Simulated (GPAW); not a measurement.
TiS, 2 atoms in the cell. The structure is hexagonal, space group P-6m2 (No. 187). Conventional cell: a = 3.609 Å, b = 3.609 Å, c = 3.522 Å, α = 90.00°, β = 90.00°, γ = 120.00°. Ti (site symmetry -6m2) is surrounded by 6 S at 2.73 Å. Around S (site symmetry -6m2) lie 6 Ti at 2.73 Å. The cell comes from a database or a generator and needn't be the stable form of this composition.

- Program: GPAW 26.7.0
- Task: single point from a typed occupation
- Functional: PBEsol
- Potentials or basis: PAW data sets generated in the run's folder for this functional
- Cutoff: 600 eV
- Basis: pw
- k mesh: 6 × 6 × 5
- Occupations: gaussian, width 0.05 eV
- Spin: collinear spin, ferromagnetic start
- Starting moments: [2.0, 0.0] μB
- Hubbard terms: Ti d U = 4 eV
- Maxiter: 120
- start of the occupation matrix: z2_x2y2_first
- cycles with the matrix held: 15
- symmetry: point_group=False

Potentials or basis: PAW data sets generated in the run's folder for this functional, pw.

Command:

```sh
$ gpaw-setup -f PBEsol S Ti
$ OMP_NUM_THREADS=1 python run.py
```

Hardware: 1 thread of Intel(R) Xeon(R) Platinum 8259CL CPU @ 2.50GHz (Skylake/Cascade Lake), with other jobs on the host.

How long does it take, and how much memory?

Wall time 7.5 min on 1 thread of Intel(R) Xeon(R) Platinum 8259CL CPU @ 2.50GHz (Skylake/Cascade Lake), with other jobs on the host, peak memory 0.26 GiB. Counts: scf iterations 67, plane waves 1347, bands 21, k points 92.
